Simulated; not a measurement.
## In2GaAsP2 (zincblende [001] superlattice): the gap up the ladder of methods

What gap does each level of theory give for In2GaAsP2 (zincblende [001] superlattice), and in what time?

Program: an electronic-structure code. Level of theory: density functionals, hybrids and G0W0, plane waves, PAW. Results are calculated unless marked as measured.

### Step 1. Starting point

The cell holds 12 atoms: 4 In, 4 P, 2 Ga and 2 As. Its edges and angles: a = 4.105 Å, b = 4.098 Å, c = 17.447 Å, α = 90.0°, β = 90.0°, γ = 90.0°. It derives from InP. Regions: InP, 8 atoms (4 In and 4 P); GaAs, 4 atoms (2 Ga and 2 As). The structure's axis is c.

The structure was relaxed with PBEsol. The runs that relaxed it are not among those shown.

The logs state that the PAW files were generated under PBE.

### Step 2. PBEsol on the 6×6×2 mesh

Levels along a band path and on the mesh show where this functional puts the band edges.

This step: DFT, PBEsol, plane waves, PAW; PAW set soft_1.

File input.yaml:

```yaml
crystal:
  lattice:
    - [4.1050956851, 0.0, 0.0]
    - [0.0, 4.0979990123, 0.0]
    - [0.0, 0.0, 17.4471179195]
  atoms:
    - { symbol: In, position: [0.0, 0.0, 0.0432998252] }
    - { symbol: P, position: [0.5, 0.0, 0.1285604049] }
    - { symbol: In, position: [0.5, 0.5, 0.214242971] }
    - { symbol: P, position: [0.0, 0.5, 0.2995325205] }
    - { symbol: In, position: [0.0, 0.0, 0.3850873542] }
    - { symbol: P, position: [0.5, 0.0, 0.4703928328] }
    - { symbol: In, position: [0.5, 0.5, 0.5558772797] }
    - { symbol: P, position: [0.0, 0.5, 0.6418374433] }
    - { symbol: Ga, position: [0.0, 0.0, 0.7146634203] }
    - { symbol: As, position: [0.5, 0.0, 0.7936238232] }
    - { symbol: Ga, position: [0.5, 0.5, 0.8728798871] }
    - { symbol: As, position: [0.0, 0.5, 0.951137708] }
kpoints:
  mp_grid: { grid: [6, 6, 2] }
  band_path:
    path:
      - [[0.0, 0.0, 0.0], [0.5, 0.0, 0.0], [0.5, 0.5, 0.0], [0.0, 0.5, 0.0], [0.0, 0.0, 0.0], [0.0, 0.0, 0.5], [0.5, 0.0, 0.5], [0.5, 0.5, 0.5], [0.0, 0.5, 0.5], [0.0, 0.0, 0.5]]
      - [[0.5, 0.0, 0.0], [0.5, 0.0, 0.5]]
      - [[0.0, 0.5, 0.0], [0.0, 0.5, 0.5]]
      - [[0.5, 0.5, 0.0], [0.5, 0.5, 0.5]]
    npoints: 10
hamiltonian:
  xc: pbesol
  pseudopotentials: { kind: paw, paw: { folder: soft_1 }, xc_functional: pbe }
scf:
  occupations: { method: fermi_dirac, width: 0.02 }
  n_extra_bands: 8
output:
  eigenvalues: true
  write_density: true
  write_potential: true
  elf: true
  volumetric_format: npy
```

Started as:

```sh
$ dft run input.yaml --threads 3 --pin off --max-ram 92160MiB --backend cuda --events-out ev --progress --plain --runs-dir out --devices 1 --max-vram 13GiB
```

Numbers of over 12 decimals in the logs are rounded to 6 here.

The log of the run:

```text
scf.n_extra_bands = 8 over 64 filled bands (N_el = 128.0): the run solves 72 bands
GPUs: using 1 of 1 available (devices: 1).
Engine: dft, x86_64-unknown-linux-gnu
Pseudopotentials: kind: paw
Pseudopotential: In, paw, valence charge 13, recommended cutoff 420 eV (normal), soft_1/In.paw
Pseudopotential: P, paw, valence charge 5, recommended cutoff 420 eV (normal), soft_1/P.paw
Pseudopotential: Ga, paw, valence charge 13, recommended cutoff 420 eV (normal), soft_1/Ga.paw
Pseudopotential: As, paw, valence charge 15, recommended cutoff 420 eV (normal), soft_1/As.paw
Functional definition: PBEsol
  exchange = pbesol_x
  correlation = pbesol_c
device memory: the entry about to start is reckoned to put 6.1 GiB on a device that reports 41.1 GiB free (of which the cap on the GPU budget leaves the run 13.0 GiB)
GPU FFT provider: cuFFT
GPU libraries: cuBLAS 13.8.2, cuFFT 12.4.0, cuSOLVER 12.3.4
Crystal: 12 atoms, lattice volume = 293.507 Å³
Basis set: ecut = 420 eV, 5739 PW (Γ)
Bands: 72, of which v1, the nominal top of the filled ones, is band 64 counted from 1 (63 counted from 0)
Symmetry: 4 space group operations
Space group: Pmm2 (ITA 25), of the structure as read, at distance tolerance 6.6e-5 Å
k-points: 32 of 72
Non-local potential: In, projectors of the file, l = 0: 2, l = 1: 2, l = 2: 2, l = 3: 1
Non-local potential: P, projectors of the file, l = 0: 2, l = 1: 2, l = 2: 1
Non-local potential: Ga, projectors of the file, l = 0: 2, l = 1: 2, l = 2: 3, l = 3: 1
Non-local potential: As, projectors of the file, l = 0: 2, l = 1: 2, l = 2: 3, l = 3: 1
PAW form: soft (Blöchl's): semilocal exchange-correlation on the pseudo side does not see the compensation charge
PAW frozen core: In, regenerated for the run's functional, and the local potential with it (the file was generated under x = pbe(κ = 0.804, μ = 0.219515), c = pbe(β = 0.066725))
PAW frozen core: P, regenerated for the run's functional, and the local potential with it (the file was generated under x = pbe(κ = 0.804, μ = 0.219515), c = pbe(β = 0.066725))
PAW frozen core: Ga, regenerated for the run's functional, and the local potential with it (the file was generated under x = pbe(κ = 0.804, μ = 0.219515), c = pbe(β = 0.066725))
PAW frozen core: As, regenerated for the run's functional, and the local potential with it (the file was generated under x = pbe(κ = 0.804, μ = 0.219515), c = pbe(β = 0.066725))
PAW one-centre angular grid: In, 590 points (default); XC on 64 Gauss nodes
PAW one-centre angular grid: P, 110 points (default); XC on 64 Gauss nodes
PAW one-centre angular grid: Ga, 590 points (default); XC on 64 Gauss nodes
PAW one-centre angular grid: As, 590 points (default); XC on 64 Gauss nodes
Initial density: superposition of atomic densities (chi_scale 0.1, normalization cell, long waves 7 % of neutral atoms (reshape's long-wave potential 1.07 eV rms, cloud 2.61 Å wide))
Initial wavefunctions: pseudopotential atomic-orbital guess
GPU buffer pool allocated for 108000 grid points (all kernels)
GPU transforms: local potential and band sums: pruned to the plane-wave sphere, on 27×27×120
Functional: x = pbesol(κ = 0.804, μ = 0.123457), c = pbesol(β = 0.046)
SCF iter   1: F=—  HF=-42179.411005 eV  |F-HF|=—  |Δ(HF+E_count)|=         —  Δρ=3.62e-2  dr2=1.38e1  ethr=3.10e-3  ⟨swp⟩=8.4  Hψ=10775  notcnv=0
preconditioner: auto → Kerker (q_TF=auto, 2.376 Å⁻¹)  [metal: Δε(μ)=0.041 eV  Ē_g=12.509 eV  σ=0.020 eV  W_gap=0.43  n_scr=76 (ndim 8)  ℏωp=22.5 eV  f_vac=0.000  D(μ)=3.47/eV (n_scr^D=8)]
SCF iter   2: F=—  HF=-42178.384756 eV  |F-HF|=—  |Δ(HF+E_count)|=    1.03e0  Δρ=2.26e-2  dr2=7.73e0  ethr=3.10e-3  ⟨swp⟩=2.0  Hψ=3132  notcnv=0  defer=71
preconditioner: auto → Resta (q_TF=auto, 2.376 Å⁻¹)  ε∞=4.2  [insulator: Δε(μ)=0.181 eV  Ē_g=12.690 eV  σ=0.020 eV  W_gap=0.54  n_scr=76 (ndim 8)  ℏωp=22.5 eV  f_vac=0.000  D(μ)=1.01/eV (n_scr^D=4)  ε∞_Penn≈4.2]
SCF iter   3: F=—  HF=-42177.471491 eV  |F-HF|=—  |Δ(HF+E_count)|=   9.13e-1  Δρ=8.55e-3  dr2=6.51e-1  ethr=3.10e-3  ⟨swp⟩=4.9  Hψ=6106  notcnv=0  defer=78
SCF iter   4: F=—  HF=-42177.344025 eV  |F-HF|=—  |Δ(HF+E_count)|=   1.27e-1  Δρ=3.00e-3  dr2=4.69e-2  ethr=5.09e-4  ⟨swp⟩=3.2  Hψ=5178  notcnv=0  defer=86
SCF iter   5: F=—  HF=-42177.348300 eV  |F-HF|=—  |Δ(HF+E_count)|=   4.27e-3  Δρ=1.93e-3  dr2=1.43e-2  ethr=3.66e-5  ⟨swp⟩=3.1  Hψ=4277  notcnv=0  defer=86
SCF iter   6: F=—  HF=-42177.343404 eV  |F-HF|=—  |Δ(HF+E_count)|=   4.90e-3  Δρ=4.83e-4  dr2=8.37e-4  ethr=1.12e-5  ⟨swp⟩=3.0  Hψ=4201  notcnv=0  defer=86
SCF iter   7: F=—  HF=-42177.343369 eV  |F-HF|=—  |Δ(HF+E_count)|=   3.49e-5  Δρ=1.70e-4  dr2=1.22e-4  ethr=6.54e-7  ⟨swp⟩=2.0  Hψ=4271  notcnv=0  defer=86
SCF iter   8: F=—  HF=-42177.343506 eV  |F-HF|=—  |Δ(HF+E_count)|=   1.36e-4  Δρ=6.29e-5  dr2=2.46e-5  ethr=9.55e-8  ⟨swp⟩=2.0  Hψ=4267  notcnv=0  defer=86
SCF iter   9: F=—  HF=-42177.344058 eV  |F-HF|=—  |Δ(HF+E_count)|=   5.52e-4  Δρ=2.11e-5  dr2=2.19e-6  ethr=1.92e-8  ⟨swp⟩=2.0  Hψ=4354  notcnv=0  defer=86
SCF iter  10: F=—  HF=-42177.344059 eV  |F-HF|=—  |Δ(HF+E_count)|=   1.48e-6  Δρ=7.86e-6  dr2=8.48e-7  ethr=1.71e-9  ⟨swp⟩=2.4  Hψ=3926  notcnv=0  defer=86
SCF iter  11: F=-42177.344059 eV  HF=-42177.344059 eV  |F-HF|=8.00e-9  |Δ(HF+E_count)|=   8.12e-8  Δρ=3.25e-6  dr2=5.87e-8  ethr=7.81e-11  ⟨swp⟩=12.1  Hψ=10378  notcnv=0
SCF 1 converged in 11 iterations: F = -42177.344059 eV  dr2 = 5.87e-8
[...]
device memory: the entry about to start is reckoned to put 5.2 GiB on a device that reports 41.6 GiB free (of which the cap on the GPU budget leaves the run 13.0 GiB)
NSCF: frozen V_eff on 124 k-points
SCF converged after 11 iterations
Free energy (F): -42177.344059 eV
Harris-Foulkes:  -42177.344059 eV  (|F-HF|=8.00e-9)
Internal energy: -42177.344058 eV  (E = F + TS)
E sigma→0 (E₀):  -42177.344058 eV
Entropy (-TS):   -0.000001 eV (-0.000 meV/atom)
Fermi energy:    7.407263 eV
--- Per-component energies (eV) ---
  E_band       = -877.632586
  E_kinetic    = 1569.568189
  E_local      = -16657.269941  (includes V_loc(G=0)·N_el)
  E_nonlocal   = 476.163944
  E_hartree    = 8389.515468
  E_xc         = -1119.219074
  E_vxc        = -860.268479  (∫ρ·V_xc dr)
  E_paw        = -26574.177875  (= ΣΔE_a)
  E_vpaw       = -2184.871031  (= ΣTr[D̂ρ^β])
  E_aug_tail   = 0.000114  (compensation charges beyond the density's cutoff)
  E_ewald      = -8266.711700
  E_core_change = 4.786817  (= ΣΔE_core)
  E_smearing   = -0.000001  (= −TS)
  E_closure    = -0.000000  (closes the sum)
  Σ components = -42177.344059   (vs F -42177.344059, Δ=0.00e0)
--- Band table (eV; the first three rows and the last of 32) ---
  k-point 0: bands = [... 60 lower, 6.4103, 7.0808, 7.1321, 7.2255, 7.5884, 8.5052, 8.6583, 8.9662, ... 4 higher]
  k-point 1: bands = [... 60 lower, 6.7176, 6.7638, 6.9280, 7.0918, 8.3327, 8.5777, 8.7250, 8.8016, ... 4 higher]
  k-point 2: bands = [... 60 lower, 6.3432, 6.4005, 6.6201, 7.0235, 8.7906, 8.9234, 9.1416, 9.3517, ... 4 higher]
  k-point 31: bands = [... 60 lower, 4.5254, 4.5698, 4.5731, 4.5755, 9.0287, 9.0883, 9.1866, 9.2277, ... 4 higher]
```

It took 16 s on 1 × NVIDIA H100 80GB HBM3 (shared by 6 runs) with 3 threads of AMD EPYC 7R13 (Zen 3), shared host; peak memory 1.2 GiB.

This step gave:

* filled bands: 64
* gap: 0.3629 eV
* valence top at: Γ
* conduction bottom at: Γ
* least direct gap: 0.3629 eV

Over mesh and path the gap is 0.363 eV, direct, at k = Γ.

### Step 3. PBEsol+SOC on the 6×6×2 mesh

This run has two-component orbitals with spin-orbit coupling.

This step: DFT, PBEsol with spin-orbit coupling, plane waves, PAW; PAW set soft_1.

Changes to input.yaml since step 2:

```diff
@@ -22,18 +22,21 @@
     path:
-      - [[0.0, 0.0, 0.0], [0.5, 0.0, 0.0], [0.5, 0.5, 0.0], [0.0, 0.5, 0.0], [0.0, 0.0, 0.0], [0.0, 0.0, 0.5], [0.5, 0.0, 0.5], [0.5, 0.5, 0.5], [0.0, 0.5, 0.5], [0.0, 0.0, 0.5]]
-      - [[0.5, 0.0, 0.0], [0.5, 0.0, 0.5]]
-      - [[0.0, 0.5, 0.0], [0.0, 0.5, 0.5]]
-      - [[0.5, 0.5, 0.0], [0.5, 0.5, 0.5]]
-    npoints: 10
+      - [0.0, 0.0, 0.0]
+      - [0.5, 0.0, 0.0]
+      - [0.5, 0.5, 0.0]
+      - [0.0, 0.5, 0.0]
+      - [0.0, 0.0, 0.5]
+      - [0.5, 0.0, 0.5]
+      - [0.5, 0.5, 0.5]
+      - [0.0, 0.5, 0.5]
+    npoints: 1
 hamiltonian:
   xc: pbesol
-  pseudopotentials: { kind: paw, paw: { folder: soft_1 }, xc_functional: pbe }
+  pseudopotentials: { kind: paw_fr, paw: { folder: soft_1 }, xc_functional: pbe }
 scf:
   occupations: { method: fermi_dirac, width: 0.02 }
-  n_extra_bands: 8
+  n_extra_bands: 16
+magnetization:
+  noncollinear: true
+  spin_orbit: true
 output:
   eigenvalues: true
-  write_density: true
-  write_potential: true
-  elf: true
-  volumetric_format: npy
```

The log of the run:

```text
[...]
GPUs: using 1 of 1 available (devices: 1).
[...]
non-collinear run that drives no moment, with spin-orbit: no starting moment large enough to seed its density (crystal.atoms[].spin), no starting occupations that ask for one, no magnetisation constraint and no magnetic field, so the semilocal B_xc is pinned to zero
[...]
GPU FFT provider: cuFFT
GPU libraries: cuBLAS 13.8.2, cuFFT 12.4.0, cuSOLVER 12.3.4
Crystal: 12 atoms, lattice volume = 293.507 Å³
Basis set: ecut = 420 eV, 5739 PW (Γ)
Bands: 144, of which v1, the nominal top of the filled ones, is band 128 counted from 1 (127 counted from 0)
Symmetry: 4 space group operations + 4 with time reversal
[...]
k-points: 32 of 72
Projection manifold: j_resolved (fully-relativistic pseudo-atomic orbitals)
[...]
GPU buffer pool allocated for 108000 grid points (all kernels)
[...]
site 7: m = (+0.0000, +0.0000, +0.0000) μB, |m| = 0.0000 μB  (R = 0.99 Å)
  site 8: m = (+0.0000, +0.0000, +0.0000) μB, |m| = 0.0000 μB  (R = 0.99 Å)
  site 9: m = (+0.0000, +0.0000, +0.0000) μB, |m| = 0.0000 μB  (R = 1.02 Å)
  site 10: m = (+0.0000, +0.0000, +0.0000) μB, |m| = 0.0000 μB  (R = 1.02 Å)
  site 11: m = (+0.0000, +0.0000, +0.0000) μB, |m| = 0.0000 μB  (R = 1.02 Å)
Free energy (F): -42185.259488 eV
[...]
Internal energy: -42185.259485 eV  (E = F + TS)
E sigma→0 (E₀):  -42185.259486 eV
Entropy (-TS):   -0.000003 eV (-0.000 meV/atom)
Fermi energy:    7.426923 eV
[...]
--- Band table (eV; the first three rows and the last of 32) ---
  k-point 0: bands = [... 124 lower, 7.1652, 7.1652, 7.2642, 7.2642, 7.5894, 7.5894, 8.5040, 8.5040, ... 12 higher]
  k-point 1: bands = [... 124 lower, 6.9263, 6.9263, 7.1023, 7.1023, 8.3312, 8.3312, 8.5775, 8.5775, ... 12 higher]
  k-point 2: bands = [... 124 lower, 6.5818, 6.6481, 7.0202, 7.0369, 8.7801, 8.7962, 8.9191, 8.9239, ... 12 higher]
  k-point 31: bands = [... 124 lower, 4.5806, 4.5806, 4.5917, 4.5917, 9.0212, 9.0212, 9.0907, 9.0907, ... 12 higher]
[key lines of the parts left out:]
SCF converged after 19 iterations
Magnetization: |M| = 0.0000 μB,  M = (+0.0000, +0.0000, +0.0000) μB
```

The job ended after 29 s (1 × NVIDIA H100 80GB HBM3 (shared by 6 runs) with 3 threads; peak memory 1.3 GiB; 52 s of CPU time).

Numbers from this step:

```
gap                  : 0.3252 eV
valence top at       : Γ
conduction bottom at : Γ
least direct gap     : 0.3252 eV
```

Over mesh and listed points the gap is 0.325 eV, direct, at k = Γ. PBEsol+SOC against PBEsol: 0.325 − 0.363 = −0.038 eV, with the same mesh, set of files (read in its fully relativistic form for the spin-orbit run) and cutoff, and both edges at the same k points. The spin-orbit run sees mesh and listed points alone, so its gap is an upper bound: the coupling can move an edge off these points, the more so as this crystal has no centre of inversion, and the change over the zone, its sign included where it is small, is not known.

### Step 4. HSE06 on the 4×4×2 mesh

HSE06 mixes in a quarter of exact exchange at short range.

This step: DFT, HSE06, plane waves, PAW; PAW set soft_1.

Changes to input.yaml since step 3:

```diff
@@ -19,3 +19,3 @@
 kpoints:
-  mp_grid: { grid: [6, 6, 2] }
+  mp_grid: { grid: [4, 4, 2] }
   band_path:
@@ -32,11 +32,12 @@
 hamiltonian:
-  xc: pbesol
-  pseudopotentials: { kind: paw_fr, paw: { folder: soft_1 }, xc_functional: pbe }
+  xc: hse06
+  pseudopotentials: { kind: paw, paw: { folder: soft_1 } }
 scf:
-  occupations: { method: fermi_dirac, width: 0.02 }
-  n_extra_bands: 16
-magnetization:
-  noncollinear: true
-  spin_orbit: true
+  occupations: { method: fixed }
+  n_extra_bands: 8
 output:
   eigenvalues: true
+  write_density: true
+  write_potential: true
+  elf: true
+  volumetric_format: npy
```

The log of the run:

```text
[...]
GPUs: using 1 of 1 available (devices: 1).
[...]
davidson cushion auto → on  (no smearing: the cushion is to keep the highest requested band from converging to the state above it; pin scf.eigensolver.cushion to override)
[...]
GPU FFT provider: cuFFT
GPU libraries: cuBLAS 13.8.2, cuFFT 12.4.0, cuSOLVER 12.3.4
Crystal: 12 atoms, lattice volume = 293.507 Å³
Basis set: ecut = 420 eV, 5739 PW (Γ)
[...]
E sigma→0 (E₀):  -42717.251228 eV
Fermi energy:    6.941163 eV
[...]
--- Band table (eV; the first three rows and the last of 18) ---
  k-point 0: bands = [... 60 lower, 6.0630, 6.8059, 6.8315, 6.9412, 8.1924, 8.9689, 9.1327, 9.4238, ... 4 higher]
  k-point 1: bands = [... 60 lower, 6.3811, 6.4360, 6.6262, 6.8125, 8.8163, 9.0374, 9.1981, 9.2899, ... 4 higher]
  k-point 2: bands = [... 60 lower, 5.9985, 6.0433, 6.1920, 6.5512, 9.1990, 9.3748, 9.6895, 9.9219, ... 4 higher]
  k-point 17: bands = [... 60 lower, 4.0478, 4.0916, 4.0955, 4.1121, 9.4611, 9.5294, 9.6287, 9.6759, ... 4 higher]
[key lines of the parts left out:]
Free energy (F): -42717.251228 eV
```

It took 83 s on 1 × NVIDIA H100 80GB HBM3 (shared by 6 runs) with 3 threads; peak memory 2 GiB; 2.5 min of CPU time.

Numbers from this step:

| Property | Result |
| --- | --- |
| gap | 1.251 eV |
| valence top at | Γ |
| conduction bottom at | Γ |
| least direct gap | 1.251 eV |
| exact-exchange fraction | 0.25 |

Over mesh and listed points the gap is 1.251 eV, direct, at k = Γ. HSE06 against PBEsol: 1.251 − 0.363 = +0.888 eV. The runs also differ in mesh (6×6×2 and 4×4×2), so how much of this comes from the functional alone is not known. The program's warnings for this run: metallic iterate.

[end of part 1 of 2]

[Paths, hosts, dates, memory and timing lines, banners, echoed tables and standing remarks are left out of the program output.]

[Logs are printed without paths, hosts, clocks, repeated set-up lines and the standing remarks that a program may print on its own settings, such as how far it seeks lower states.]

[Runs of the session that timed out or met a known fault of the program may be left out.]

[Cells called generated may have been cut or substituted from an entry of the Crystallography Open Database or the Materials Project.]

[Hosts, paths, dates, database ids (printed as entryN), source tags and the programs' standing remarks are cut or masked in the printed files.]

[Where an RPA ε∞ is given, it is that of the G0W0 mesh and is not shown converged in it. Names of k-points follow the symmetry that the program found, which can be lower than the space group named. Band edges on a path are those of the sampled points; other points can move an edge, and change direct to indirect where valleys lie close.]

[Hybrid gaps are those of their k-mesh and are not shown converged in it.]
